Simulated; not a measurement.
**A sheet of GeSe under strain**

A free-standing layer, 4 atoms in a cell of 4.236 × 3.961 Å at 90° (puckered type), 2.60 Å between its outer nuclei, built from a prototype, its stability not tested in these runs. The program: PBE+D3(BJ), PAW, 420 eV, 6×8×1 mesh. It is strained by x per cent equally along both axes, atoms relaxed; y is the tensile stress along x per length. The small cell can't ripple, as a free sheet would under compression.

```tsv
x (%)	y (N/m)
-4.0	-2.21
-2.0	-1.99
0.0	0.01
2.0	1.10
4.0	1.57
7.0	?
```

Problem. Fit y = c1 x + c2 x² to the other rows, give the stiffness, and predict the missing row.

Solution. Least squares on the rows shown. y = 0.5325 x − 0.02537 x². The stiffness C11 + C12 is 100 c1 = 53 N/m. The two rows next to zero alone give 77 N/m, the better figure for small strains. With a term in x³ added, the coefficient of x becomes 0.8725, 64 % more, which shows how far this figure hangs on the form. At x = 7.0 the fit asked for gives 2.48 N/m. The run gave 1.87 N/m, so the fit is 0.61 N/m too high, within twice the rms miss on the fitted rows (0.41 N/m): the form describes this series only roughly.

Wall time of the runs with 4 atoms in the input, where recorded: PBE+D3(BJ) relaxation (5 runs), 22 to 36 s each on 2 threads of AMD EPYC 9R45 (Zen 5); PBE+D3(BJ) cell relaxation, 85 s on 2 threads of Intel Xeon Platinum 8259CL (Skylake/Cascade Lake). Each time covers all that its run computed. The hosts were shared with other jobs. The program was a development build.
